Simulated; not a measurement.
The calculation used DFT PBE, scalar-relativistic, plane waves, PAW. Settings: cutoff 420 eV, Γ-centred meshes spaced at most about 0.3 Å⁻¹, and about 0.25 Å⁻¹ or finer for metals (2π included), Gaussian smearing. No spin polarisation.

All energies are static (0 K, no zero-point motion).

Task: Order these relaxed structures of Zr3AlN4 by energy, lowest first, with the energy over the lowest of them.
A.

```xyz
8
Lattice="4.5349 0.0000 0.0000 0.0000 4.5349 0.0000 0.0000 0.0000 4.5349" Properties=species:S:1:pos:R:3 pbc="T T T"
Zr    2.2675    0.0000    0.0000
Zr    0.0000    0.0000    2.2675
Zr    0.0000    2.2675    0.0000
Al    2.2675    2.2675    2.2675
N     0.0000    2.2675    2.2675
N     2.2675    2.2675    0.0000
N     0.0000    0.0000    0.0000
N     2.2675    0.0000    2.2675
```

B.

```xyz
8
Lattice="3.4371 0.0000 0.0000 0.0000 3.4371 0.0000 0.0000 0.0000 9.6335" Properties=species:S:1:pos:R:3 pbc="T T T"
Zr    1.7185    1.7185    2.3067
Zr    0.0000    0.0000    4.8167
Zr    1.7185    1.7185    7.3268
Al    0.0000    0.0000    0.0000
N     1.7185    0.0000    0.9797
N     0.0000    1.7185    3.5015
N     1.7185    0.0000    6.1320
N     0.0000    1.7185    8.6538
```

Result: A (0 meV/atom), B (137 meV/atom). Forms: A Pm-3m; B P-4m2. Counting N atoms around Al and Zr (those within 1.25 times the shortest such distance or 1.15 times the sum of covalent radii, 1.27 where that leaves under three; the shortest distance is added where it exceeds 1.18 times the sum of covalent radii): A has Zr 6, Al 6 from 2.3 Å; B has Zr 4, Al 4. Both come from invented guesses. The lowest form computed isn't among them: it has Zr and Al ordered on rock salt sites, space group R-3m (No. 166), 11.3 Å³/atom and lies 102 meV/atom below the best shown.

Cells relaxed within their symmetry can be saddle points. Some structure types and database cells were kept out of the candidates from the start, so a known form may be missing.
